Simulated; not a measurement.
Notes on Si$_{2}$Mo

```
CELL_PARAMETERS angstrom
6.24868 0.01273 -0.01622
0.00692 3.38759 -0.00689
-0.02195 -0.01713 8.51947
ATOMIC_POSITIONS crystal
Si 0.86539 0.25442 0.03703
Si 0.62782 0.74681 0.53633
Si 0.36515 0.24290 0.46373
Si 0.13997 0.74712 0.95644
Mo 0.25326 0.25675 0.16874
Mo 0.24267 0.77405 0.66954
Mo 0.75207 0.23871 0.32448
Mo 0.74067 0.75236 0.83271
Si 0.94099 0.24863 0.63293
Si 0.56584 0.75213 0.13292
Si 0.43429 0.25940 0.87033
Si 0.04674 0.75525 0.36984
```

Method: PBE, no spin polarisation; PAW, plane waves to 420 eV, 3×5×2 (shifted by 0.5, 0.5, 0.5 steps) mesh, fermi-dirac occupations (width 0.1 eV), atoms fixed.

(1) What is the band gap?

(2) Is it stable against the elements?

(3) What does the stress say?

(4) What is the character of the valence top and the conduction bottom?

(5) Which atom feels the largest force, and which way?

Origin: a cell with some sites substituted, so it need not be a known compound. Caveats: an odd or shifted mesh can miss the band edges, so this level's true gap may be smaller; atoms or cell far from equilibrium.

## Answers

(1) The gap on the k mesh is 0.47 eV; the mesh may miss the band edges, so the true gap of this level can be smaller.

(2) -0.42 eV an atom against the elements' usual phases (free molecules for gases, crystals otherwise, with no correction for O₂ or N₂), so it is bound against them; other compounds may still compete. Relaxing would lower it.

(3) The pressure is -7.5 GPa (compression positive), so with the atoms held at these fractions the cell would first shrink; the forces are large, so a full relaxation may end otherwise. The principal stresses -9.2, -7.6, -5.7 GPa differ, so its shape would change too.

(4) Within 0.7 eV of the edges, the states project mainly on Mo d (73 %) and Si p (21 %) below the gap and on Mo d (67 %) and Si p (27 %) above it.

(5) The largest is on Mo6: 1.56 eV/Å, components (0.89, -1.25, 0.28). It makes 166° with the line to a nearest neighbour, Si9 at 2.49 Å, pointing away from it.

Cost: the run behind this (12 atoms in its input) took 15 s of wall time on 2 threads (processor not recorded). The program was a development build.
